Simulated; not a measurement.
Method: DFT PBE, scalar-relativistic, plane waves, PAW. All cells share a 420 eV cutoff and Γ-centred k meshes spaced at most about 0.3 Å⁻¹ (about 0.25 or finer for metals, 2π included). No spin polarisation.

These are static total energies at zero pressure.

Task: Order these relaxed structures of RbGa₃Te₂ by energy, lowest first, with the energy over the lowest of them.
A. Space group Cmmm (No. 65), orthorhombic, a = 8.163 Å, b = 10.562 Å, c = 4.257 Å. Rb is surrounded by 2 Ga at 3.52 Å, 8 Te at 3.96 Å and 2 Rb at 4.26 Å; Ga on a site of symmetry m2m has 2 Ga at 2.76 Å, 4 Te at 3.08 Å, 1 Ga at 3.51 Å and 1 Rb at 3.52 Å; around Ga on a site of symmetry mmm lie 4 Ga at 2.76 Å and 4 Te at 3.34 Å; around Te lie 4 Ga at 3.08 Å, 2 Ga at 3.34 Å and 4 Rb at 3.96 Å.
B. Space group P6/mmm (No. 191), hexagonal, a = 5.692 Å, c = 6.525 Å. Rb has 8 Ga at 3.26–3.29 Å; Ga on a site of symmetry -6m2 has 2 Te at 3.26 Å, 3 Ga at 3.29 Å and 3 Rb at 3.29 Å; Ga on a site of symmetry 6/mmm is surrounded by 2 Rb at 3.26 Å and 6 Te at 3.29 Å; Te is surrounded by 5 Ga at 3.26–3.29 Å and 3 Te at 3.29 Å.
C. Space group R-3m (No. 166), trigonal, a = 5.352 Å, c = 25.198 Å. Around Rb lie 6 Te at 3.85 Å and 6 Ga at 4.47 Å; around Ga lie 4 Ga at 2.68 Å, 4 Te at 3.29 Å and 2 Rb at 4.47 Å; Te has 6 Ga at 3.29 Å, 1 Te at 3.82 Å and 3 Rb at 3.85 Å.
D. Space group P4/mmm (No. 123), tetragonal, a = 5.092 Å, c = 8.579 Å. Rb is surrounded by 8 Te at 3.92 Å; Ga on a site of symmetry mmm is surrounded by 2 Ga at 2.55 Å; around Ga on a site of symmetry 4/mmm lie 4 Ga at 2.55 Å and 2 Te at 2.73 Å; around Te lie 1 Ga at 2.73 Å, 1 Te at 3.11 Å, 4 Ga at 3.74 Å and 4 Rb at 3.92 Å.

Result: A (0 meV/atom), C (49 meV/atom), D (203 meV/atom), B (505 meV/atom). Counting Te atoms around Ga and Rb (those within 1.25 times the shortest such distance or 1.15 times the sum of covalent radii; the shortest distance is added where it is long for a bond; a slash parts the counts of unlike sites): A has Rb 8, Ga 4 from 3.1 Å/4 from 3.3 Å; C has Rb 6, Ga 4 from 3.3 Å; D has Rb 8, Ga 2/4 from 3.7 Å; B has Rb 12 from 4.6 Å, Ga 2 from 3.3 Å/6 from 3.3 Å. All come from invented guesses.

These runs have no spin–orbit coupling, which can matter for Te. Cells relaxed within their symmetry can be saddle points. Some structure types and database cells were kept out of the candidates from the start, so a known form may be missing.
